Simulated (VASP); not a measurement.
Crystal: TiS.

```xyz
2
Lattice="3.6087 0.0000 0.0000 -1.8043 3.1252 0.0000 0.0000 0.0000 3.5219" Properties=species:S:1:pos:R:3 pbc="T T T"
Ti    0.0000    0.0000    0.0000
S     1.8043    1.0417    1.7609
```

The cell comes from a database or a generator and needn't be the stable form of this composition.

Base run:

```yaml
Program: VASP 6.6.1
Functional: r2SCAN
Potentials_or_basis: VASP PAW PBE potentials, release 64 (Ti_sv, S)
Cutoff: 520 eV
k_mesh: 6 × 6 × 5
Occupations: gaussian, width 0.05 eV
Spin: collinear spin, ferromagnetic start
Starting_moments: "[1.0, 0.0] μB"
```

Its results: pressure -22.8 GPa.

Task: The run is repeated on the same cell with these changes: fixed moment from none to 4 μB. What comes out?

Result: Pressure -0.6 GPa; site moments Ti +2.10; S +0.60 μB.

Caveats: so large a pressure means that the cell lies far from this level's equilibrium, or that cutoff or potentials fall short (some runs); the potentials were made for another functional, which shifts forces and pressure (some runs); the moment is held away from its start (some runs); the PAW data sets were made with another functional, which shifts forces and pressure a little (some runs); the total moment is fixed, so each spin has its own Fermi level (some runs).

Cost: of two timed runs behind this (r2SCAN single point; inputs of 2 atoms), the shorter needed 49 s of wall time and the longer 2.5 min, on one MPI rank of Intel Xeon 6975P-C (Granite Rapids). Launch command: `mpirun -np 1 vasp_std > vasp.out`. The hosts were shared, so the times are rough.
